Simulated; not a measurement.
Run this with the DFT code, driven from Python and show what comes out.

Script `transition.py`:
```python
# -*- coding: utf-8 -*-
"""Enthalpies of two structures of LiPt3 under pressure."""

import warnings

import dft as az
import numpy as np
from tabulate import tabulate

XC = "r2scan"
K_SPACING = 0.33
SMEARING = "cold"
WIDTH_EV = 0.05


def reo3(a_site, b_site, a):
    return (
        az.Lattice.cubic(a)
        .space_group(221)
        .atom(a_site, [0, 0, 0])
        .atom(b_site, [0.5, 0, 0])
    )


def cu3au(A, B, a):
    return (
        az.Lattice.cubic(a)
        .space_group(221)
        .atom(A, [0, 0, 0])
        .atom(B, [0, 0.5, 0.5])
    )


def solve(name, crystal, pressure=0.0):
    calc = (
        crystal.calculation()
        .basis(45 * az.Ry)
        .functional(XC)
        .kpoints(spacing=K_SPACING)
        .occupations(SMEARING, width=WIDTH_EV)
    )
    calc = calc.relax(force_tolerance=0.03, max_steps=60, cell=True, pressure=pressure)
    return calc.run(threads=1)


def volume_per_atom(outcome):
    return abs(np.linalg.det(outcome.lattice.cell_ang)) / len(outcome.lattice.sites)


def main():
    warnings.simplefilter("ignore")

    phases = {}
    phases["ReO3"] = reo3("Li", "Pt", 4.21)
    phases["Cu3Au"] = cu3au("Li", "Pt", 3.85)

    # H = E + PV, with 1 eV per cubic angstrom equal to 160.2 GPa
    pressures = [0, 20, 40, 60]
    enthalpy, volume = {name: [] for name in phases}, {name: [] for name in phases}
    for p in pressures:
        for name, crystal in phases.items():
            o = solve(name, crystal, pressure=p)
            volume[name].append(volume_per_atom(o))
            enthalpy[name].append(o.report["energy_sigma0_ev"] / len(o.lattice.sites) + p * volume[name][-1] / 160.21766)
    gap = np.array(enthalpy["Cu3Au"]) - np.array(enthalpy["ReO3"])
    rows = [(p, va, vb, 1000 * d) for p, va, vb, d in zip(pressures, volume["ReO3"], volume["Cu3Au"], gap)]
    print(tabulate(rows, headers=["P (GPa)", "V ReO3 (A^3/atom)", "V Cu3Au (A^3/atom)", "H(Cu3Au) - H(ReO3) (meV/atom)"], floatfmt=".4f", tablefmt="plain"))
    crossings = [p0 - g0 * (p1 - p0) / (g1 - g0) for p0, p1, g0, g1 in zip(pressures, pressures[1:], gap, gap[1:]) if g0 * g1 < 0]
    print("crossing near", [round(float(p), 1) for p in crossings], "GPa") if crossings else print("no crossing in this range")


if __name__ == "__main__":
    main()
```

```console
$ python transition.py
  P (GPa)    V ReO3 (A^3/atom)    V Cu3Au (A^3/atom)    H(Cu3Au) - H(ReO3) (meV/atom)
        0              17.9531               14.3026                       -1512.8125
       20              15.6824               13.2016                       -1882.3237
       40              14.4292               12.4583                       -2157.1671
       60              13.5710               11.8971                       -2383.2335
no crossing in this range
```

Total energies depend on the potentials; only differences at equal settings carry meaning. Spin is left out of this run. At a fixed pressure a relaxation lowers the enthalpy F + PV, while F alone can rise. For the metals among these phases the mesh is modest: differences between phases can be off by up to 40 meV an atom. Spin-orbit coupling, which matters for elements this heavy, is left out. Only these two structures are compared, at zero temperature and with their symmetry kept; either may be hypothetical, and another phase may be lower than both. Differences under about 40 meV an atom lie within the error of mesh and functional. The cells are prototypes set up for this calculation and needn't exist. Wall time of the script: 5.2 min on 1 thread of Arm Neoverse N1 (shared host), peak memory 0.65 GiB.

(A comment or docstring line of the script was reworded after the run, the code is as it ran.)
